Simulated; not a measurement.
**Cd: reading a single point**

```xyz
2
Lattice="1.4673 2.5121 0.0544 -1.4626 2.5094 0.0041 0.0949 0.0637 5.5445" Properties=species:S:1:pos:R:3 pbc="T T T"
Cd    0.2351    1.8384    1.4634
Cd    0.3898    3.3880    4.7038
```

Level: PBE, no spin polarisation; 420 eV; 7×7×3 (shifted by 0.5, 0.5, 0 steps) mesh; fermi-dirac occupations (width 0.1 eV); the program, fixed geometry.

Q: What does the stress say?

A: The pressure is 12.5 GPa (compression positive), so with the atoms held at these fractions the cell would first expand; the forces are large, so a full relaxation may end otherwise. The principal stresses 10.8, 11.1, 15.6 GPa differ, so its shape would change too.

Q: What do density and ELF say about some of the short contacts?

A: Cd–Cd at 2.74 Å: least valence density 0.28 e/Å³ and ELF 0.20 there. Both are smooth PAW fields, read partly inside the augmentation spheres.

Q: What happens at the Fermi level?

A: It is a metal, with about 0.46 states/eV a cell as the mean within 0.25 eV of the Fermi level.

Q: Where is the largest force?

A: The largest is on Cd1 (and as large on other atoms): 1.66 eV/Å, components (-0.01, -0.27, 1.64). It makes 156° with the line to a nearest neighbour, Cd2 at 2.74 Å, pointing away from it.

Origin: a cell with some sites substituted, so it need not be a known compound. Caveats: the k mesh is coarse if the cell is a metal; atoms or cell far from equilibrium.

Run time: the run behind this (2 atoms in its input) needed 7 s (wall time) on 2 threads (processor not recorded). The program was a development build.
